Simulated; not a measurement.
Electric field gradients in CaBr₂

The cell is a Materials Project structure (computed, not necessarily an observed phase), ions relaxed with PBE at fixed cell.

```
Ca Br
1.0
     6.80812    0.00000    0.00000
     0.00000    6.80812    0.00000
     0.00000    0.00000    4.37987
Ca Br
2 4
Direct
  0.00000 0.00000 0.00000
  0.50000 0.50000 0.50000
  0.80228 0.19772 0.50000
  0.69772 0.69772 0.00000
  0.30228 0.30228 0.00000
  0.19772 0.80228 0.50000
```

Atom numbers follow the list; atoms alike are taken as one site, whose name carries the number of the first.

Level of theory: DFT, r2SCAN, plane waves and PAW, scalar-relativistic, 500 eV cutoff, Γ-centred 5×5×8 k-points, Fermi–Dirac smearing 0.01 eV.

V_zz is the principal component of the electric field gradient with the largest magnitude, η = (V_xx − V_yy)/V_zz and C_Q = eQV_zz/h. Directions are in the Cartesian axes of the cell vectors above, for the atom listed; none is given where the gradient is under 0.02 or η is above 0.95.

```
site  first atom          first shell  V_zz (10²¹ V/m²)     η  direction of V_zz (x, y, z)
  Ca           1  6 Br at 2.90–2.91 Å             -0.62  0.27               0.00 0.00 1.00
  Br           3  3 Ca at 2.90–2.91 Å            -11.26  0.46               0.71 0.71 0.00
```

At Br V_zz stands upright on the plane through its three neighbours (within 1°).

Hardware: 1 thread of Arm Neoverse N1 (aarch64; 36 cores open to the job, memory cap 3.0 GiB, no GPU), a shared host with a load of 0.9 a core. Wall time 56 s, CPU time 56 s, peak memory 0.82 GiB.
